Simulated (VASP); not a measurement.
# BN (F-43m) in VASP: notebook

Aim: see how the results for BN move with the level of theory and the settings. Levels: PBEsol, r2SCAN. Tasks: single point.

Program: VASP 6.6.1. These are calculated values, not measurements. Logs are shortened: lines on timing, memory, paths and dates and some standing lists are left out, and cuts for length are marked.

**The experiment to reproduce.**

From a printed reference work, monograph, for a bulk crystal of BN at 300 K: band gap 6.4 eV (indirect).

The runs below are set against these values where they give the same quantity.

## Step 1: The cell of the first run

The structure is cubic, space group F-43m (No. 216). Conventional cell: a = 3.566 Å, b = 3.566 Å, c = 3.566 Å, α = 90.00°, β = 90.00°, γ = 90.00°. Within 2.1 Å of B (site symmetry -43m) lie 4 N at 1.54 Å. N (site symmetry -43m) has 4 B at 1.54 Å within 2.1 Å.

## Step 2: Single point, PBEsol (5.67 Å³/atom)

Input file INCAR:

```
SYSTEM = BN
PREC     = Accurate       ! precision mode
ENCUT    = 600            ! plane-wave cutoff, eV
EDIFF    = 1E-6           ! SCF threshold, eV
ISMEAR   = -1             ! smearing method
SIGMA    = 0.02           ! smearing width, eV
LREAL    = .FALSE.        ! projectors in reciprocal space
LASPH    = .TRUE.         ! aspherical terms in the spheres
NELM     = 120            ! most SCF steps
ALGO     = Normal         ! electronic algorithm
ISIF     = 2              ! what is computed and relaxed
LWAVE    = .FALSE.        ! write WAVECAR
LCHARG   = .FALSE.        ! write CHGCAR
GGA      = PS             ! functional
NBANDS   = 11             ! bands
GGA_COMPAT= .FALSE.
```

Input file KPOINTS:

```
Automatic mesh
0
G
  11 11 11
  0 0 0
```

Input file POSCAR:

```
BN
1.0
    0.0000000000      1.7830713297      1.7830713297
    1.7830713297      0.0000000000      1.7830713297
    1.7830713297      1.7830713297      0.0000000000
B N
1 1
Direct
    0.0000000000      0.0000000000      0.0000000000
    0.7500000000      0.7500000000      0.7500000000
```

Potentials or basis: VASP PAW PBE potentials, release 64 (B, N).

The run is started by

```
$ cat potpaw_PBE.64/B/POTCAR potpaw_PBE.64/N/POTCAR > POTCAR
$ mpirun -np 1 vasp_std > vasp.out
```

OUTCAR:

```text
SYSTEM = BN
   PREC = Accurate
   ENCUT = 600
   EDIFF = 1E-6
   ISMEAR = -1
   LREAL = .FALSE.
   LASPH = .TRUE.
   NELM = 120
   ISIF = 2
   GGA = PS

 ion  position               nearest neighbor table
   1  0.000  0.000  0.000-   2 1.54   2 1.54   2 1.54   2 1.54
   2  0.750  0.750  0.750-   1 1.54   1 1.54   1 1.54   1 1.54

  LATTYP: Found a face centered cubic cell.
 ALAT       =     3.5661426594

  Lattice vectors:

 A1 = (   0.0000000000,   1.7830713297,   1.7830713297)
 A2 = (   1.7830713297,   0.0000000000,   1.7830713297)
 A3 = (   1.7830713297,   1.7830713297,   0.0000000000)

Analysis of symmetry for initial positions (statically):
=====================================================================
 Subroutine PRICEL returns:
 Original cell was already a primitive cell.

 Routine SETGRP: Setting up the symmetry group for a
 face centered cubic supercell.

 Subroutine GETGRP returns: Found 24 space group operations
 (whereof 24 operations were pure point group operations)
 out of a pool of 48 trial point group operations.

The static configuration has the point symmetry T_d .

Analysis of symmetry for dynamics (positions and initial velocities):
=====================================================================
 Subroutine PRICEL returns:
 Original cell was already a primitive cell.

 Routine SETGRP: Setting up the symmetry group for a
 face centered cubic supercell.

 Subroutine GETGRP returns: Found 24 space group operations
 (whereof 24 operations were pure point group operations)
 out of a pool of 48 trial point group operations.

The dynamic configuration has the point symmetry T_d .

 Subroutine INISYM returns: Found 24 space group operations
 (whereof 24 operations are pure point group operations),
 and found     1 'primitive' translations

----------------------------------------------------------------------------------------

                                     Primitive cell

  volume of cell :      11.3380

  direct lattice vectors                    reciprocal lattice vectors
     0.000000000  1.783071330  1.783071330    -0.280415030  0.280415030  0.280415030
     1.783071330  0.000000000  1.783071330     0.280415030 -0.280415030  0.280415030
     1.783071330  1.783071330  0.000000000     0.280415030  0.280415030 -0.280415030

  length of vectors
     2.521643657  2.521643657  2.521643657     0.485693079  0.485693079  0.485693079

  position of ions in fractional coordinates (direct lattice)
     0.000000000  0.000000000  0.000000000
     0.750000000  0.750000000  0.750000000

  ion indices of the primitive-cell ions
   primitive index   ion index
                 1           1
                 2           2

----------------------------------------------------------------------------------------

 KPOINTS: Automatic mesh

Automatic generation of k-mesh.
 Grid dimensions read from file:
 generate k-points for:   11   11   11

 Generating k-lattice:

  Cartesian coordinates                     Fractional coordinates (reciprocal lattice)
    -0.025492275  0.025492275  0.025492275     0.090909091  0.000000000  0.000000000
     0.025492275 -0.025492275  0.025492275     0.000000000  0.090909091  0.000000000
     0.025492275  0.025492275 -0.025492275     0.000000000  0.000000000  0.090909091

  Length of vectors
     0.044153916  0.044153916  0.044153916

  Shift w.r.t. Gamma in fractional coordinates (k-lattice)
     0.000000000  0.000000000  0.000000000

 Subroutine IBZKPT returns following result:
 ===========================================

 Found     56 irreducible k-points:

 Following reciprocal coordinates:
            Coordinates               Weight
  0.000000  0.000000  0.000000      1.000000
  0.090909  0.000000  0.000000      8.000000
  0.181818  0.000000  0.000000      8.000000
  0.272727  0.000000  0.000000      8.000000
  0.363636  0.000000  0.000000      8.000000
  0.454545  0.000000  0.000000      8.000000
[... 16 lines left out ...]
 -0.272727  0.181818  0.000000     24.000000
 -0.181818  0.181818  0.000000     12.000000
 [... further k-points ...]
   k-points           NKPTS =     56   k-points in BZ     NKDIM =     56   number of bands    NBANDS=     11
   number of dos      NEDOS =    301   number of ions     NIONS =      2
   total plane-waves  NPLWV =   8000
   dimension x,y,z NGX =    20 NGY =   20 NGZ =   20
   dimension x,y,z NGXF=    40 NGYF=   40 NGZF=   40
   ions per type =               1   1
   NGX,Y,Z   is equivalent  to a cutoff of  13.19, 13.19, 13.19 a.u.
   NGXF,Y,Z  is equivalent  to a cutoff of  26.37, 26.37, 26.37 a.u.
 SYSTEM =  BN
   PREC   = accura    normal or accurate (medium, high low for compatibility)
   ISTART =      0    job   : 0-new  1-cont  2-samecut
   ICHARG =      2    charge: 1-file 2-atom 10-const
   ISPIN  =      1    spin polarized calculation?
   LNONCOLLINEAR =      F non collinear calculations
   LSORBIT =      F    spin-orbit coupling
   LASPH  =      T    aspherical Exc in radial PAW
   ENCUT  =  600.0 eV  44.10 Ry    6.64 a.u.   5.04  5.04  5.04*2*pi/ulx,y,z
   NELM   =    120;   NELMIN=  2; NELMDL= -5     # of ELM steps
   EDIFF  = 0.1E-05   stopping-criterion for ELM
   LREAL  =      F    real-space projection
   EDIFFG = 0.1E-04   stopping-criterion for IOM
   NSW    =      0    number of steps for IOM
   IBRION =     -1    ionic relax: 0-MD 1-quasi-New 2-CG
   NFREE  =      0    steps in history (QN), initial steepest desc. (CG)
   ISIF   =      2    stress and relaxation
   ISYM   =      2    0-nonsym 1-usesym 2-fastsym
   POTIM  = 0.5000    time-step for ionic-motion
   TEBEG  =    0.0;   TEEND  =   0.0 temperature during run
   PSTRESS=    0.0 pullay stress
   NELECT =       8.0000    total number of electrons
   NUPDOWN=      -1.0000    fix difference up-down
   EMIN   =  10.00;   EMAX   =-10.00  energy-range for DOS
   EFERMI =   0.00;   METHOD = LEGACY
   ISMEAR =    -1;   SIGMA  =   0.02  broadening in eV -4-tet -1-fermi 0-gaus
   EFERMI_NEDOS =   21; number of points for ismear=-14 and -15
   IALGO  =     38    algorithm
   IMIX   =      4    mixing-type and parameters
     AMIX     =   0.40;   BMIX     =  1.00
     AMIX_MAG =   1.60;   BMIX_MAG =  1.00
  volume/ion in A,a.u.               =       5.67        38.26
  Fermi-wavevector in a.u.,A,eV,Ry     =   1.457447  2.754176 28.900840  2.124152
  Thomas-Fermi vector in A             =   2.574247
   LORBIT       =      0    0 simple, 1 ext, 2 COOP (PROOUT), +10 PAW based schemes
   GGA     = PS    functional components
   LHFCALC =     F    Hartree Fock is set to
   AEXX    =    0.0000 exact exchange contribution
   IVDW    =     0    specifies the selected vdW correction
   LEPSILON=     F    determine dielectric tensor
   LRPA    =     F    only Hartree local field effects (RPA)
 non-spin polarized calculation
  energy-cutoff  :      600.00
  volume of cell :       11.34
 maximum number of plane-waves:       385
   NGX =  9   NGY =  9   NGZ =  9

 number of electron       7.9999998 magnetization

 Free energy of the ion-electron system (eV)
  ---------------------------------------------------
  ext. energy  EPLUGINS =         0.00000000
  ---------------------------------------------------
  free energy    TOTEN  =       -18.33279639 eV

  energy without entropy =      -18.33279639  energy(sigma->0) =      -18.33279639

 E-fermi :   8.2802     XC(G=0): -13.2167

 val. band max:        7.8743532210   @ k =   0.0000   0.0000   0.0000
 cond. band min:      12.3031335647   @ k =   0.4545   0.4545   0.0000
 fundamental gap:      4.4287803437
 Fermi energy:         8.2801930385

 k-point     1 :       0.0000    0.0000    0.0000
  band No.  band energies     occupation
      1     -12.8521      2.00000
      2       7.8744      2.00000
      3       7.8744      2.00000
      4       7.8744      2.00000
      5      16.8274      0.00000
      6      16.8274      0.00000
      7      16.8274      0.00000
      8      18.8091      0.00000
      9      33.1567      0.00000
     10      36.0689      0.00000
     11      36.0689      0.00000

 k-point     2 :       0.0909    0.0000    0.0000
  band No.  band energies     occupation
      1     -12.6435      2.00000
      2       6.7663      2.00000
      3       7.6496      2.00000
      4       7.6496      2.00000
      5      17.1237      0.00000
      6      17.1664      0.00000
      7      17.1664      0.00000
      8      19.4479      0.00000
      9      32.7614      0.00000
     10      33.5008      0.00000
     11      33.5008      0.00000

 k-point     3 :       0.1818    0.0000    0.0000
  band No.  band energies     occupation
      1     -12.0257      2.00000
      2       4.3006      2.00000
      3       7.1246      2.00000
      4       7.1246      2.00000
      5      17.5675      0.00000
      6      17.9091      0.00000
      7      17.9091      0.00000
      8      20.8821      0.00000
      9      31.9142      0.00000
     10      31.9142      0.00000
     11      31.9711      0.00000

 k-point     4 :       0.2727    0.0000    0.0000
  band No.  band energies     occupation
      1     -11.0322      2.00000
      2       1.4968      2.00000
      3       6.5553      2.00000
      4       6.5553      2.00000
      5      17.9768      0.00000
      6      18.5173      0.00000
      7      18.5173      0.00000
      8      22.1748      0.00000
      9      31.4502      0.00000
     10      31.8057      0.00000
     11      31.8057      0.00000
[... 239 lines left out ...]
 k-point    22 :      -0.3636    0.1818    0.0000
  band No.  band energies     occupation
      1      -8.3437      2.00000
      2      -1.8466      2.00000
      3       3.1144      2.00000
      4       5.3714      2.00000
      5      17.4291      0.00000
      6      20.3212      0.00000
      7      20.6767      0.00000
      8      23.8328      0.00000
      9      29.3564      0.00000
     10      32.0109      0.00000
     11      35.3415      0.00000

 k-point    23 :      -0.2727    0.1818    0.0000
  band No.  band energies     occupation
      1      -9.5520      2.00000
      2       0.1094      2.00000
      3       3.1772      2.00000
      4       6.0730      2.00000
      5      18.2306      0.00000
      6      19.5929      0.00000
      7      20.1379      0.00000
      8      22.7385      0.00000
      9      29.9444      0.00000
     10      30.3300      0.00000
     11      35.3518      0.00000

 k-point    24 :      -0.1818    0.1818    0.0000
  band No.  band energies     occupation
      1     -10.7043      2.00000
      2       2.1448      2.00000
      3       3.9371      2.00000
      4       6.7837      2.00000
      5      18.6732      0.00000
      6      18.8125      0.00000
      7      19.2021      0.00000
      8      21.8362      0.00000
      9      29.2620      0.00000
     10      30.4651      0.00000
     11      35.4131      0.00000

 [... further k-points ...]

------------------------ aborting loop because EDIFF is reached ----------------------------------------

  FORCE on cell =-STRESS in cart. coord.  units (eV):
  Direction    XX          YY          ZZ          XY          YZ          ZX
  --------------------------------------------------------------------------------------
  -------------------------------------------------------------------------------------
  Total        0.9907518      0.9907518      0.9907518     -0.0000000      0.0000000      0.0000000
  in kB      140.0036288    140.0036288    140.0036288     -0.0000000      0.0000000      0.0000000
  external PRESSURE =     140.0036288 kB  Pullay stress =       0.0000000 kB

 VOLUME and BASIS-vectors are now :
 -----------------------------------------------------------------------------
  energy-cutoff  :      600.00
  volume of cell :       11.34
      direct lattice vectors                 reciprocal lattice vectors
     0.000000000  1.783071330  1.783071330    -0.280415030  0.280415030  0.280415030
     1.783071330  0.000000000  1.783071330     0.280415030 -0.280415030  0.280415030
     1.783071330  1.783071330  0.000000000     0.280415030  0.280415030 -0.280415030

 POSITION                                       TOTAL-FORCE (eV/Angst)
 -----------------------------------------------------------------------------------
      0.00000      0.00000      0.00000         0.000000     -0.000000      0.000000
      2.67461      2.67461      2.67461        -0.000000      0.000000     -0.000000
 -----------------------------------------------------------------------------------
    total drift:                               -0.000000     -0.000000     -0.000000

  FREE ENERGIE OF THE ION-ELECTRON SYSTEM (eV)
  ---------------------------------------------------
  free  energy   TOTEN  =       -18.3327963900 eV

  energy  without entropy=      -18.3327963900  energy(sigma->0) =      -18.33279639
```

It took 10 s on 1 thread of Intel Xeon 8259CL, shared host; peak memory 0.12 GiB.

Results:

| Property | Result |
| --- | --- |
| Free energy | -18.3328 eV |
| Pressure | 14.0 GPa |
| Band gap on the k mesh | 4.43 eV (least direct gap 8.95 eV) |

Caveat: the cell stands under pressure; the PAW data sets were made with another functional, which shifts forces and pressure a little; an odd mesh through Γ misses points on the zone boundary, where band edges can lie.

## Step 3: Single point, PBEsol

This run uses another cell than the first one, of 5.91 Å³/atom.

Input file INCAR:

```
SYSTEM = BN
ALGO = Normal
EDIFF = 1E-6
ENCUT = 600
GGA = PS
GGA_COMPAT = .False.
ISIF = 2
ISMEAR = -1
LASPH = .True.
LCHARG = .False.
LREAL = .False.
LWAVE = .False.
NBANDS = 11
NELM = 120
PREC = Accurate
SIGMA = 0.02
```

Input file KPOINTS:

```
k-points
0
Gamma
  11 11 11
  0 0 0
```

Input file POSCAR:

```
BN
1.0
    0.0000000000      1.8075000000      1.8075000000
    1.8075000000      0.0000000000      1.8075000000
    1.8075000000      1.8075000000      0.0000000000
B N
1 1
Direct
    0.0000000000      0.0000000000      0.0000000000
    0.7500000000      0.7500000000      0.7500000000
```

Potentials or basis: VASP PAW PBE potentials, release 64 (B, N).

The run is started by

```
$ cat potpaw_PBE.64/B/POTCAR potpaw_PBE.64/N/POTCAR > POTCAR
$ mpirun -np 1 vasp_std > vasp.out
```

Run time: 12 s. Hardware: 1 thread of Intel Xeon 8259CL, shared host; peak memory 0.12 GiB.

Results (log left out):

- Free energy: -18.3504 eV
- Pressure: -2.6 GPa
- Band gap on the k mesh: 4.38 eV (least direct gap 8.76 eV)

Levels at points of the mesh, in eV from the valence-band top:
```
           k point  band 2  band 3  band 4  band 5  band 6  band 7
(0.00, 0.00, 0.00)    0.00    0.00    0.00    8.76    8.76    8.76
```

Caveat: the PAW data sets were made with another functional, which shifts forces and pressure a little; an odd mesh through Γ misses points on the zone boundary, where band edges can lie. As with any semilocal functional, this PBEsol gap is likely too small.

## Step 4: Single point, r2SCAN

This run uses another cell than the first one, of 5.91 Å³/atom.

POSCAR is that of step 3.

Input file INCAR.step1:

```
SYSTEM = BN
ALGO = Normal
EDIFF = 1E-5
ENCUT = 660
GGA = PE
GGA_COMPAT = .False.
ISMEAR = -1
LASPH = .True.
LCHARG = .False.
LREAL = .False.
LWAVE = .True.
NBANDS = 11
NELM = 120
PREC = Accurate
SIGMA = 0.02
```

Input file INCAR.step2:

```
SYSTEM = BN
ALGO = Normal
EDIFF = 1E-6
ENCUT = 660
GGA_COMPAT = .False.
ISIF = 2
ISMEAR = -1
ISTART = 1
LASPH = .True.
LCHARG = .True.
LELF = .True.
LMIXTAU = .True.
LREAL = .False.
LVHAR = .True.
LWAVE = .False.
METAGGA = R2SCAN
NBANDS = 11
NELM = 120
PREC = Accurate
SIGMA = 0.02
```

KPOINTS is that of step 3.

The run is started by

```
$ cat potpaw_PBE.64/B/POTCAR potpaw_PBE.64/N/POTCAR > POTCAR
$ cp INCAR.step1 INCAR
$ mpirun -np 1 vasp_std > vasp.out
$ cp INCAR.step2 INCAR
$ mpirun -np 1 vasp_std > vasp.out
```

Run time: 48 s. Hardware: 1 thread of Intel Xeon 8259CL, shared host; peak memory 0.14 GiB.

Results (log left out):

* Free energy: -19.1749 eV
* Pressure: -0.5 GPa
* Band gap on the k mesh: 5.08 eV (least direct gap 9.53 eV)

Levels at points of the mesh, in eV from the valence-band top:
```csv
k point,band 1,band 2,band 3,band 4,band 5,band 6,band 7,band 8,band 9
"(0.00, 0.00, 0.00)",-21.29,0.00,0.00,0.00,9.53,9.53,9.53,11.06,26.13
```

Caveat: the PAW data sets were made with another functional, which shifts forces and pressure a little; an odd mesh through Γ misses points on the zone boundary, where band edges can lie.

## Step 5: Overview

```tsv
level	cell	cutoff (eV)	gap on the mesh (eV)	pressure (GPa)
PBEsol	a = 2.522 Å, angles 60.0°, 2 atoms	600	4.43	14.0
PBEsol	a = 2.556 Å, angles 60.0°, 2 atoms	600	4.38	-2.6
r2SCAN	a = 2.556 Å, angles 60.0°, 2 atoms	660	5.08	-0.5
```

Alike in all rows: task single point; potentials or basis VASP PAW PBE potentials, release 64 (B, N); no spin polarisation; k mesh 11 × 11 × 11; smearing fermi-dirac 0.02 eV.

Caveats: the PAW data sets were made with another functional, which shifts forces and pressure a little; an odd mesh through Γ misses points on the zone boundary, where band edges can lie; the cell stands under pressure (at least some runs).

Absolute energies hang on the potentials; compare differences alone.

## Step 6: Against experiment

Step 4. A measured gap of BN is 6.4 eV (indirect; 300 K; a printed reference work, monograph); the calculated 5.08 eV misses it by -1.32 eV. The value is that of r2SCAN on a finite k mesh, which can miss the band edges, without temperature or zero-point motion.
